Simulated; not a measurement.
# Equation of state of aluminium, fcc

Method: DFT, RPBE, plane waves (420 eV) with PAW, scalar-relativistic. (PAW data from PBE, frozen cores regenerated.)

The cell is scaled uniformly from the relaxed one, with fractional coordinates and shape fixed. Energies are extrapolated to zero smearing, pressures are those at the given smearing. Magnetic state: spin not included.

| V (Å³/atom) | E − E₀ (meV/atom) | P (GPa) |
| --- | --- | --- |
| 14.774 | 72.9 | 13.02 |
| 15.446 | 30.1 | 7.73 |
| 16.118 | 7.1 | 3.49 |
| 16.789 | 0.0 | 0.09 |
| 17.461 | 5.7 | -2.64 |
| 18.132 | 21.6 | -4.81 |
| 18.804 | 45.8 | -6.53 |

Task: Fit a third-order Birch-Murnaghan equation.

Result: V₀ = 16.80 Å³/atom, B₀ = 76 GPa, B₀′ = 4.4.

Time and hardware: 7 timed runs behind this (RPBE equation of state) took 1 to 1.3 s of wall time each (median 1.1 s), on 4 threads (processor not recorded). The program was a development build.
